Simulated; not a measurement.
# Forms of Si2Sn: one energy to predict

Level of theory: DFT PBE, scalar-relativistic, plane waves, PAW. All cells share a 420 eV cutoff and Γ-centred k meshes spaced at most about 0.3 Å⁻¹ (about 0.25 or finer for metals, 2π included). No spin polarisation.

All energies are static (0 K, no zero-point motion). Rows are sorted by volume; energies count from the lowest form computed. Coordination counts Si atoms around Sn (those within 1.25 times the shortest such distance or 1.15 times the sum of covalent radii; a plus sign parts nearer from farther groups; the shortest distance is added where it is long for a bond). The table shows 6 of 13 forms computed.

| row | form | source | atoms | coordination | V (Å³/atom) | gap on mesh (eV) | ΔE (meV/atom) |
| --- | --- | --- | --- | --- | --- | --- | --- |
| 1 | P-3m1 | invented | 3 | Sn 6 from 3.0 Å | 20.8 | 0 | 103 |
| 2 | P-6m2 | invented | 6 | Sn 3+3 | 20.9 | 0 | 249 |
| 3 | P-3m1 | invented | 6 | Sn 4 from 3.0 Å | 21.3 | 0 | 167 |
| 4 | R3m | invented | 3 | Sn 7 from 3.0 Å | 21.4 | 0 | ? |
| 5 | anti-fluorite type, Fm-3m | invented | 3 | Sn 8 | 23.6 | 0 | 617 |
| 6 | P-3m1 | invented | 6 | Sn 3 | 25.3 | 0 | 0 |

The cell of row 4:

```xyz
3
Lattice="1.8620 1.0750 5.3404 -1.8620 1.0750 5.3404 0.0000 -2.1500 5.3404" Properties=species:S:1:pos:R:3 pbc="T T T"
Si    0.0000    0.0000    3.1618
Si    0.0000    0.0000    7.4698
Sn    0.0000    0.0000    0.0497
```

Question: How far above the lowest form does the open row lie?

Answer: 132 meV/atom, which puts it above row 1 and below row 3. Counting Si atoms around Sn, row 4 has Sn 7 from 3.0 Å and the lowest form (row 6) has Sn 3.

An observed structure of this formula, if there is one, may be missing.

For metals, differences of a few meV/atom aren't resolved. No dispersion correction is applied, so the spacing and binding between layers, chains or molecules are poorly described (P-3m1 at 21.3 Å³/atom), and this can change margins and order among such cells. The zero gap of P-3m1 at 25.3 Å³/atom may come from the functional, which often closes small gaps. Cells relaxed within their symmetry can be saddle points. Some types were kept out of the candidates beforehand, so the set may lack a known form.
